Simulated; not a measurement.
Relaxed sheet of WS₂ (a trial structure of the 1H type), cell area A = 8.645 Å²:

```
CELL_PARAMETERS angstrom
3.15948 0.00000 0.00000
-1.57974 2.73619 0.00000
0.00000 0.00000 32.00000
ATOMIC_POSITIONS crystal
W 0.00000 0.00000 0.50000
S 0.33333 0.66667 0.54925
S 0.33333 0.66667 0.45075
```

Method: DFT PBE+D3(BJ), scalar-relativistic, plane waves, PAW. Settings: cutoff 420 eV, Γ-centred mesh 12×12×1 on the computed 3-atom cell, Gaussian smearing of 0.02 eV; no spin polarisation. No periodic images along c.

Under strain along x with y held, atoms relaxed, stress positive in compression; ΔE is the free energy at this smearing, of which the stress is the derivative:

```
strain (%)  σxx (N/m)  σyy (N/m)  ΔE (meV/cell) thickness (Å)
        -2      3.293      0.591          17.26          3.175
        +2     -2.809     -0.617          15.59          3.129
```

(1) Which in-plane elastic constants follow from the stresses?

(2) Do the energies agree?

(3) The unstrained thickness between the outer atoms is 3.152 Å. How does it respond?

(4) The gap on the k mesh is 1.919 eV at −2 %, 1.919 eV unstrained and 1.781 eV at +2 %. What is its slope?

Results:

(1) Central differences over Δε = 0.04 give C11 = 152.6 N/m from the stress along the strain and C12 = 30.2 N/m from the stress across it. The sheet is hexagonal, so C22 = C11: Poisson's ratio is C12/C11 = 0.20, Young's modulus (C11² − C12²)/C11 = 147 N/m and the shear modulus (C11 − C12)/2 = 61.2 N/m.

(2) The second difference [ΔE(−ε) + ΔE(+ε)]/(A·ε²) = (17.26 + 15.59) meV/(8.645 Å² × 0.0004) × 16.02 N/m per eV/Å² = 152.2 N/m should equal C11 = 152.6 N/m; they differ by 0.2 %, so the two routes agree. The stress in compression and in tension differ in size because of the third-order constants.

(3) d ln t/dε = (3.129 − 3.175)/(3.152 × 0.04) = -0.36: the sheet thins as it is stretched, as its bonds turn towards the plane.

(4) On the stretched side -69 meV a percent, on the compressed side 0 meV a percent. The slopes differ in sign or size, which suggests that different band extrema set the gap on the two sides.

The sheet is stiff in its plane because stretching it works against covalent W 5d–S 3p bonds. Part of the strain is taken up by changes in bond angle, which draws the sulfur planes together. The larger stress and energy cost in compression reflect the usual anharmonicity: repulsion steepens as the bonds shorten, while their restoring force softens on stretching.

The fall of the gap to 1.781 eV under tension fits the direct gap at K known for this monolayer, where weaker overlap brings the W d-derived band edges closer. In compression the conduction minimum probably moves to the valley between Γ and K, making the gap indirect. The equal values at −2 % and zero strain therefore need not mean a gap insensitive to compression; it may rise and then fall between these points. Spin-orbit coupling, which strongly splits the valence edge at K, would lower the gap and could shift the strain at which the extrema change over.

Wall-clock times with 3 atoms in the input, where recorded: PBE+D3(BJ) cell relaxation, 16 s; PBE+D3(BJ) relaxation (3 runs), 39 to 57 s each. They ran on one thread of Intel Xeon 6975P-C (Granite Rapids). Launch command: `dft run input.yaml --threads 1 --pin off --max-ram 2560MiB --backend cpu --events-out ev --progress --plain --runs-dir out`. This isn't a like-for-like benchmark. The hosts were shared, so the times are rough. The program was a development build.
